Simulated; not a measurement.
Two states of YCrF₆

```
Y F Cr
1.0
     3.51110    2.03613    2.27515
    -3.50313    2.02767    2.27035
    -0.00334   -4.05856    2.26805
Y F Cr
1 6 1
Direct
  0.49177 0.50032 0.50822
  0.26392 0.89135 0.25881
  0.26128 0.27147 0.89368
  0.89165 0.26952 0.26365
  0.74814 0.11581 0.72550
  0.11230 0.74879 0.74037
  0.74582 0.72703 0.11314
  0.99785 0.00841 0.99752
```

Single point with r2SCAN. Cutoff 500 eV, PAW datasets, 4×4×4 (shifted by 0.5, 0, 0 steps) k mesh, fermi-dirac filling (width 0.0305 eV).

State A: Cr8 up (collinear spin). State B: no moments (no spin polarisation).

Which state is lower, and how do they differ?

State A is lower by 349.5 meV an atom at zero smearing; in free energy at this smearing B lies +346.0 meV an atom from A.

```csv
state,free energy (meV/atom),largest moment in a small sphere (μB),net moment (μB/cell),gap on mesh (eV),pressure (GPa),largest force (eV/Å)
A,0.0,2.19,3.00,2.10,5.7,4.29
B,346.0,0.00,0.00,metal,3.4,3.66
```

Origin: a cell with some sites substituted, so it need not be a known compound. Caveats: an odd or shifted mesh can miss the band edges, so this level's true gap may be smaller; atoms or cell far from equilibrium; odd electron count without spin polarisation, so a magnetic state may lie lower; the Fermi level lies in a narrow band between gaps, which spin or distortion may split; the k mesh is coarse if the cell is a metal.

Cost: of two timed runs behind this (inputs of 8 atoms), the shorter took 3.5 min of wall time and the longer 4.4 min, on one thread (processor not recorded). The program was a development build.
